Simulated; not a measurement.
CaSe (honeycomb monolayer), relaxed with r2SCAN: 6 runs in a PAW code, each a calculation of independent-particle optics. In-plane lattice: a = 4.767 Å, b = 4.767 Å, γ = 120.0°; thickness between the outer nuclei 0.00 Å. Ca has 3 Se at 2.75 Å; Se has 3 Ca at 2.75 Å. The cell comes from a prototype generator: it can be a known phase or a hypothetical one. Spin polarisation is off.

```xyz
2
Lattice="4.7667 0.0000 0.0000 -2.3834 4.1281 0.0000 0.0000 0.0000 24.6000" Properties=species:S:1:pos:R:3 pbc="T T F"
Ca    0.0000    2.7521    8.2000
Se    2.3834    1.3760    8.2000
```
Periodic in the plane only; c spans the vacuum.

On meshes this coarse, single peaks can be features of the mesh. No local fields, no excitons; the zone sum runs over the cells of the mesh, and ε∞ includes the bands left out of the spectrum. Up to four peaks are listed, those above 15 % of the tallest and inside the complete range; the four can differ from row to row. Rows marked drawn have settings drawn at random (some not listed).

```tsv
functional	k mesh	broadening (eV)	scissors (eV)	range (eV)	settings	direct gap on the mesh before scissors (eV)	ε∞ xx	ε∞ yy	ε∞ zz	complete up to (eV)	tallest peaks of mean ε₂ (eV)
PBE	6×6×1	0.1	0.00	0–16	chosen	3.15	1.56	1.56	1.38	16.0	4.40 5.10 5.70 6.20
r2SCAN	6×6×1	0.1	0.00	0–16	chosen	3.75	1.48	1.48	1.34	16.0	4.95 5.45 5.70 6.40
PBEsol	6×6×1	0.4	2.50	0–30	drawn	3.20	1.40	1.40	1.27	25.3	7.60 12.40
r2SCAN	6×6×1	0.4	0.60	2–30	drawn	3.75	1.44	1.44	1.31	26.8	6.10 9.70 11.30
LDA	6×6×1	0.03	1.50	2–20	drawn	3.04	1.47	1.47	1.31	20.0	5.80 6.50 7.10 7.60
```

**Question.** Estimate from these rows what the further settings give.

| functional | k mesh | broadening (eV) | scissors (eV) | range (eV) | settings |
| --- | --- | --- | --- | --- | --- |
| PBE | 6×6×1 | 0.1 | 0.88 (to HSE06) | 0–16 | chosen |

**Answer.**
```csv
functional,k mesh,broadening (eV),scissors (eV),range (eV),settings,direct gap on the mesh before scissors (eV),ε∞ xx,ε∞ yy,ε∞ zz,complete up to (eV),tallest peaks of mean ε₂ (eV)
PBE,6×6×1,0.1,0.88 (to HSE06),0–16,chosen,3.15,1.49,1.49,1.33,16.0,5.30 5.95 6.60 7.05
```

A sheet's ε refers to the whole height of the cell: ε − 1 falls as one over that height, zz lacks the depolarisation, and means are over the plane.

The fundamental gap is indirect (3.01 eV with PBE on 6×6×1); the table holds the direct one. The two differ by only 0.15 eV.

Spin-orbit coupling is left out.

Run times: 6 timed runs behind this (inputs of 2 atoms) needed 35 to 74 s of wall time each (median 43 s), on 2 threads of AMD EPYC 7R13 (Zen 3). Launch command: `dft run input.yaml --threads 2 --pin off --max-ram 20275MiB --backend cpu --events-out ev --progress --plain --runs-dir out`. The hosts were shared with other jobs. The program was a development build.
